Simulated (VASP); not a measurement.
Zn (an interface model), 12 atoms in the cell. The cell holds a interface, 12 atoms: a = 2.686 Å, b = 2.686 Å, c = 29.525 Å, α = 90.00°, β = 90.00°, γ = 120.00°. The cell was built by a generator and needn't be a form met in nature.

- Program: VASP 6.6.1
- Task: single point
- Functional: PBE
- Potentials or basis: VASP PAW PBE potentials, release 64 (Zn)
- Cutoff: 520 eV
- k mesh: 20 × 20 × 3
- Occupations: methfessel-paxton, width 0.1 eV
- Spin: no spin polarisation
- Dipole correction: no
- Further INCAR settings: ALGO = Normal; EDIFF = 1e-06

Potentials or basis: VASP PAW PBE potentials, release 64 (Zn).

Run with:

```console
$ cat potpaw_PBE.64/Zn/POTCAR > POTCAR
$ mpirun -np 4 vasp_std > vasp.out
```

Hardware: 4 MPI ranks on Intel(R) Xeon(R) Platinum 8488C (Sapphire Rapids), on a shared host.

Problem. How long does it take, and how much memory?

Solution. It took 10 min on 4 MPI ranks on Intel(R) Xeon(R) Platinum 8488C (Sapphire Rapids) (shared host), peak memory 1.2 GiB a rank. Counts: scf iterations 14, k points 121.
